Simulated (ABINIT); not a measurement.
Runs of ABINIT 10.8.3 (patched build) on EuS. It takes space group Pm-3m (No. 221, cubic). Conventional cell: a = 3.619 Å, b = 3.619 Å, c = 3.619 Å, α = 90.00°, β = 90.00°, γ = 90.00°. Eu (site symmetry m-3m) has 8 S at 3.13 Å as nearest neighbours. Around S (site symmetry m-3m) lie 8 Eu at 3.13 Å. Measurements of this composition are mostly on another form, of space group No. 225.

```tsv
spin	fixed moment (μB)	moment constraint	constraint weight	gap on the mesh (eV)	pressure (GPa)	moment (μB)
collinear	9.0	-	-	-	-1.3	9.00
collinear, ferromagnetic start	0.0	-	-	-	(a)	0.00
off	-	-	-	none	-11.4	-
collinear, ferromagnetic start	-	1	0.01	none	-	7.00
```

Alike in all rows: task single point; level PBEsol+U; potentials or basis JTH PAW PBE v2.0; Eu f U = 4 eV; cell as given; k mesh 5 × 5 × 5; cutoff (eV) 544; smearing gaussian 0.05 eV.

Task: Fill in the values left out.

Result: (a) -8.8.

Caveats: the PAW data sets were made with another functional, which shifts forces and pressure a little; spin-orbit coupling is left out, which moves the levels of the heavy elements (some runs); the moment is held away from its start (some runs); the total moment is fixed, so each spin has its own Fermi level (some runs); a cell with one magnetic atom can't hold antiferromagnetic order, which such compounds often take (some runs); U without spin polarisation on a metal has little footing (some runs); the printed total is off under the moment penalty (some runs).

A k mesh can miss the band edges, and the runs leave out spin-orbit coupling on Eu.

A gap of «none» marks a metal or a gap under the smearing width.

Time and hardware: 4 timed runs behind this (PBEsol+U single point; inputs of 2 atoms) took 38 to 79 s of wall time each, on one thread of Arm Neoverse V2. Launch command: `abinit run.abi > log 2>&1`. The hosts were shared, so the times are rough.
